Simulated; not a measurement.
**BaLiGa single point**

The input, for the program (plane waves, PAW):

```yaml
crystal:
  lattice:
    - [4.593892, 0.042085, 0.011217]
    - [-2.260499, 3.937152, -0.003032]
    - [0.020642, 0.005476, 8.50325]
  atoms:
    - { symbol: Ba, position: [0.114144, 0.104579, 0.016063] }
    - { symbol: Ba, position: [0.046655, 0.98389, 0.510705] }
    - { symbol: Ga, position: [0.58644, 0.382666, 0.255263] }
    - { symbol: Ga, position: [0.308283, 0.680813, 0.793805] }
    - { symbol: Li, position: [0.33851, 0.622632, 0.225833] }
    - { symbol: Li, position: [0.642949, 0.380101, 0.73808] }
kpoints:
  mp_grid: { grid: [5, 5, 2], shift: [0.5, 0.0, 0.0] }
magnetization:
  spin_polarized: false
scf:
  occupations: { method: gaussian, width: 0.0492 }
  lower_state_search: "off"
  max_iter: 200
hamiltonian:
  pseudopotentials: { kind: paw }
  xc: r2scan
basis:
  ecutwfc: 500
  fft_grid_basis: typed
output:
  forces: true
  stress: true
  eigenvalues: true
  bader: true
  populations: true
  elf: true
  write_potential: true
  volumetric_format: npy
  dos:
    e_range: [-12, 8]
    de: 0.05
    projected: { site_lists: { Ba: [Ba], Ga: [Ga], Li: [Li] } }
checkpoint:
  read: saved_state
```

The run starts from an earlier solution of this cell. 

Parts of the output:

```
Pseudopotentials: kind: paw
Pseudopotential: Ba, paw, valence charge 10, recommended cutoff 500 eV (meta_gga), Ba.paw
Pseudopotential: Ga, paw, valence charge 13, recommended cutoff 500 eV (meta_gga), Ga.paw
Pseudopotential: Li, paw, valence charge 3, recommended cutoff 500 eV (meta_gga), Li.paw
Functional definition: r2SCAN
  exchange = r2scan_x(k0 = k0, k1 = k1, a1 = a1)
  correlation = r2scan_c
Crystal: 6 atoms, lattice volume = 154.605 Å³
Basis set: ecut = 500 eV, 3939 PW (Γ), exchange–correlation on 144×144×256 points (64 copies of the dense FFT grid, shifted against one another)
Bands: 32, of which v1, the nominal top of the filled ones, is band 26 counted from 1 (25 counted from 0)
Symmetry: 1 space group operations
Space group: P1 (ITA 1), of the structure as read, at distance tolerance 5.4e-5 Å
k-points: 26 of 50 (time reversal used)
Initial density: read from a saved state, or passed on in memory by an earlier SCF of this step, an earlier step, the calling program or the single point that the run made first
Functional: x = r2scan, c = r2scan; τ floored in thin density (d = 2e-4 eV/Å³)
SCF iter   1: F=-19918.1161 eV  Δρ=6.18e-4  dr2=5.44e-4  dr2_τ=2.23e-4
SCF iter   2: F=-19918.1164 eV  Δρ=3.36e-4  dr2=1.59e-4  dr2_τ=3.29e-5
SCF iter   3: F=-19918.1165 eV  Δρ=6.36e-5  dr2=1.96e-5  dr2_τ=2.51e-7
SCF iter   4: F=-19918.1166 eV  Δρ=3.64e-5  dr2=2.57e-6  dr2_τ=1.89e-7
SCF iter   5: F=-19918.1166 eV  Δρ=1.75e-5  dr2=5.15e-7  dr2_τ=3.25e-8
SCF iter   6: F=-19918.1166 eV  Δρ=5.82e-6  dr2=8.21e-8  dr2_τ=2.48e-9
Free energy (F): -19918.1166 eV
Harris-Foulkes:  -19918.1166 eV  (|F-HF|=5.39e-8)
Internal energy: -19918.1048 eV  (E = F + TS)
E sigma→0 (E₀):  -19918.1107 eV
Entropy (-TS):   -0.0117 eV (-1.955 meV/atom)
Fermi energy:    7.5024 eV
--- Per-component energies (eV) ---
  E_band       = -409.8664
  E_kinetic    = 620.5281
  E_local      = -5327.3689  (includes V_loc(G=0)·N_el)
  E_nonlocal   = 889.6949
  E_hartree    = 2380.7055
  E_xc         = -463.0966
  E_vxc        = -449.0673  (∫ρ·V_xc dr)
  E_paw        = -14541.2845  (= ΣΔE_a)
  E_vpaw       = -928.2826  (= ΣTr[D̂ρ^β])
  E_aug_tail   = -0.0003  (compensation charges beyond the density's cutoff)
  E_vtau       = 23.2150  (kinetic-family band-sum trace: ∫τ·v_τ [+ j·A + Jᵃ·Aᵃ] dr)
  E_ewald      = -3476.1177
  E_core_change = -1.1653  (= ΣΔE_core)
  E_smearing   = -0.0117  (= −TS)
--- Forces (eV/Å), atoms counted from 1 ---
  atom   1  Ba    -1.4131    -1.4795    -0.7738
  atom   2  Ba    -0.7390    -0.2138     0.0232
  atom   3  Ga     4.8834    -1.2158     1.2532
  atom   4  Ga     0.2660     0.5087    -0.6806
  atom   5  Li    -3.5614     2.4841    -0.1510
  atom   6  Li     0.5641    -0.0838     0.3289
--- Stress (GPa, compression-positive) ---
       10.4750      -2.6268       1.3434
       -2.6268       8.9214      -0.1908
        1.3434      -0.1908       7.9121
  P = ⅓ Tr σ = 9.1029 GPa (91.029 kbar)
--- Löwdin populations: 6 sites ---
  site symbol       q [e]
     0     Ba      8.1997
     1     Ba      8.3426
     2     Ga     14.7944
     3     Ga     14.7063
     4     Li      2.4727
     5     Li      2.5270
  spilling = 0.0184 (of n_electrons = 52.0000)
--- Bader charges: 6 sites ---
  site symbol  charge [e]  shift [e]
     0     Ba      0.8191     0.0000
     1     Ba      0.9332     0.0000
     2     Ga     -1.6710     0.0015
     3     Ga     -1.7026     0.0006
     4     Li      0.7997     0.0016
     5     Li      0.8216     0.0006
```

Origin: a cell with some sites substituted, so it need not be a known compound. Caveats: many states at the Fermi level without spin polarisation, so a magnetic state may lie lower; the k mesh is coarse if the cell is a metal; atoms or cell far from equilibrium.

Time and hardware: the run behind this (6 atoms in its input) took 69 s of wall time on 2 threads (processor not recorded). The program was a development build.
